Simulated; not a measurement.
Computed with DFT PBE, scalar-relativistic, plane waves, PAW. All cells share a 420 eV cutoff and Γ-centred k meshes spaced about 0.3 Å⁻¹ or finer (0.25 for metals, 2π included). No spin polarisation.

Temperature and zero-point effects are left out.

Two forms of GaSeF were relaxed alike.

1.

```yaml
crystal:
  lattice:
    - [5.90998, -1.95624, 0.00000]
    - [5.90998, 1.95624, 0.00000]
    - [-1.37585, 0.00000, 6.23628]
  atoms:
    - { symbol: Ga, position: [0.86804, 0.86804, 0.53104] }
    - { symbol: Ga, position: [0.13196, 0.13196, 0.46896] }
    - { symbol: Se, position: [0.33097, 0.33097, 0.73622] }
    - { symbol: Se, position: [0.66903, 0.66903, 0.26378] }
    - { symbol: F, position: [0.95153, 0.95153, 0.31066] }
    - { symbol: F, position: [0.04847, 0.04847, 0.68934] }
```

2.

```yaml
crystal:
  lattice:
    - [-1.89804, 3.64675, 2.92911]
    - [1.89804, -3.64675, 2.92911]
    - [1.89804, 3.64675, -2.92911]
  atoms:
    - { symbol: Ga, position: [0.71273, 0.21273, 0.50000] }
    - { symbol: Se, position: [0.94668, 0.94668, 0.00000] }
    - { symbol: F, position: [0.41051, 0.91051, 0.50000] }
```

Task: Which is lower in energy, and by how much?

Result: Cell 1 is lower, by 182 meV/atom. Cell 1 has space group C2/m (No. 12), 24.0 Å³/atom and a gap of 2.14 eV on its mesh; cell 2 has space group Imm2 (No. 44), 27.0 Å³/atom and a gap of 2.04 eV. Counting F or Se atoms around Ga (for each partner element, those within 1.25 times its shortest distance or 1.15 times the sum of covalent radii, where it is the nearest in units of that sum or under 1.3), cell 1 has Ga 5 and cell 2 has Ga 3. In cell 1, around Ga lie 1 F at 1.88 Å, 1 F at 2.15 Å and 3 Se at 2.45–2.59 Å; Se is surrounded by 3 Ga at 2.45–2.59 Å; around F lie 1 Ga at 1.88 Å, 1 Ga at 2.15 Å and 1 F at 2.44 Å. In cell 2, Ga is surrounded by 1 F at 1.77 Å and 2 Se at 2.34 Å; Se has 2 Ga at 2.34 Å; F is surrounded by 1 Ga at 1.77 Å. Both come from trial cells of a structure search.

Weakly bound directions are ill-defined at this level, which has no dispersion term (C2/m, Imm2), and this can change margins and order among such cells. Kohn–Sham gaps at this level usually fall short of measured ones. With atoms moved at random, cell 1 came back. Cell 2 had no clear such test and can be a saddle point.

Wall times, where recorded: PBE cell relaxation (2 runs, 3 to 6 atoms), 43 to 89 s each on one thread; PBE phonon run, 32 min on 3 threads. They ran on Arm Neoverse V1. Launch command of the longest: `dft run input.yaml --threads 3 --pin off --max-ram 7680MiB --backend cpu --events-out ev --progress --plain --runs-dir out`. This isn't a like-for-like benchmark. The hosts were shared, and the program was a development build.
